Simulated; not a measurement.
The numbers below are computed, except where a source is named.
## PrO₂: how the model chosen sets U in constrained RPA

```cif
data_structure
_symmetry_space_group_name_H-M 'Fm-3m'
_symmetry_Int_Tables_number 225
_cell_length_a 5.4020
_cell_length_b 5.4020
_cell_length_c 5.4020
_cell_angle_alpha 90.000
_cell_angle_beta 90.000
_cell_angle_gamma 90.000
_cell_volume 157.64
loop_
_atom_site_label
_atom_site_type_symbol
_atom_site_symmetry_multiplicity
_atom_site_Wyckoff_symbol
_atom_site_fract_x
_atom_site_fract_y
_atom_site_fract_z
_atom_site_occupancy
Pr1 Pr 4 a 0.00000 0.00000 0.00000 1
O1 O 8 c 0.25000 0.75000 0.75000 1
```

Static constrained RPA on plane waves and PAW, scalar-relativistic, on a state without spin or U. Transitions among the bands of the window are left out of the screening, since a model of those bands treats them itself; v1 is the nominal top filled band and c1 the next. U, U′ and J are Kanamori averages: repulsion in one orbital, between two orbitals, and their exchange. ± is the run's own bound on what its cutoffs leave out. F0 and J̄ are the shell's Slater averages, which DFT+U uses. Model «f» holds the Pr 4f shell alone, «f and p» the ligands' p shells too.

**Question.** What interactions result on the Pr 4f shell?

**Answer.** 
```json
{"functional": "PBE", "cutoff (eV)": "420", "model": "f", "window": "v1 to c6", "screening to": "150 eV", "empty bands": "131", "k and q mesh": "4×4×4", "U (eV)": "3.28 ± 0.10", "U′ (eV)": "2.26", "J (eV)": "0.48", "F0 (eV)": "2.41", "J̄ (eV)": "0.62", "bare U (eV)": "24.08", "bare J (eV)": "0.65"}
{"functional": "PBE", "cutoff (eV)": "420", "model": "f and p", "window": "v7 to c6", "screening to": "150 eV", "empty bands": "131", "k and q mesh": "4×4×4", "U (eV)": "11.47 ± 0.14", "U′ (eV)": "10.22", "J (eV)": "0.59", "F0 (eV)": "–", "J̄ (eV)": "–", "bare U (eV)": "26.12", "bare J (eV)": "0.71"}
{"functional": "r2SCAN", "cutoff (eV)": "500", "model": "f", "window": "v1 to c6", "screening to": "150 eV", "empty bands": "131", "k and q mesh": "4×4×4", "U (eV)": "3.73 ± 0.10", "U′ (eV)": "2.68", "J (eV)": "0.49", "F0 (eV)": "2.83", "J̄ (eV)": "0.64", "bare U (eV)": "24.35", "bare J (eV)": "0.66"}
{"functional": "r2SCAN", "cutoff (eV)": "500", "model": "f and p", "window": "v7 to c6", "screening to": "150 eV", "empty bands": "131", "k and q mesh": "4×4×4", "U (eV)": "11.83 ± 0.15", "U′ (eV)": "10.58", "J (eV)": "0.59", "F0 (eV)": "–", "J̄ (eV)": "–", "bare U (eV)": "26.23", "bare J (eV)": "0.72"}
```

Screening cuts U from 24.1 to 3.3 eV, but J only from 0.65 to 0.48 eV (PBE, f model): exchange comes from the aspherical part of the shell's charge, which the surroundings hardly screen. With PBE the f and p model gives 8.2 eV more than the f model: transitions between the ligands' p bands and the f bands then belong to the model and no longer screen, and the orbitals come out more compact, with a bare U 2.0 eV higher. A U from one model can't be used in the other.

Caveats: coarse k-point mesh; it rests on a state without spin or U, which isn't the ground state of the open shell.

The strong screening by ligand p to f transitions fits the chemistry of Pr(IV), whose 4f level lies so low that it mixes with O 2p and charge transfer costs little. An f-only model therefore describes f orbitals with oxygen tails, and its small U is the repulsion between dressed, partly covalent electrons, not that within a free-ion shell. The 11.47 eV of the larger PBE model belongs with explicit p–f and p–p repulsions, which offset part of the cost of moving charge from ligand to metal.

r2SCAN raises U in both models by more than it raises the bare U, which suggests weaker screening as well as slightly more compact orbitals. For a shell-averaged DFT+U, the counterpart of the PBE U of 3.28 eV is F0, 2.41 eV. Even that value doesn't carry over automatically: the oxygen p states also respond explicitly in DFT+U, so their screening may be counted twice.

Wall time of the runs with 3 atoms in the input: PBE single point (2 runs), 35 to 70 s each; r2SCAN single point (2 runs), 2.2 to 2.9 min each. They ran on 4 threads of Intel Xeon Platinum 8488C (Sapphire Rapids). Launch command: `dft run input.yaml --threads 4 --pin off --max-ram 6144MiB --backend cpu --events-out ev --progress --plain --runs-dir out`. Each time covers all that its run computed. The hosts were shared with other jobs. The program was a development build.
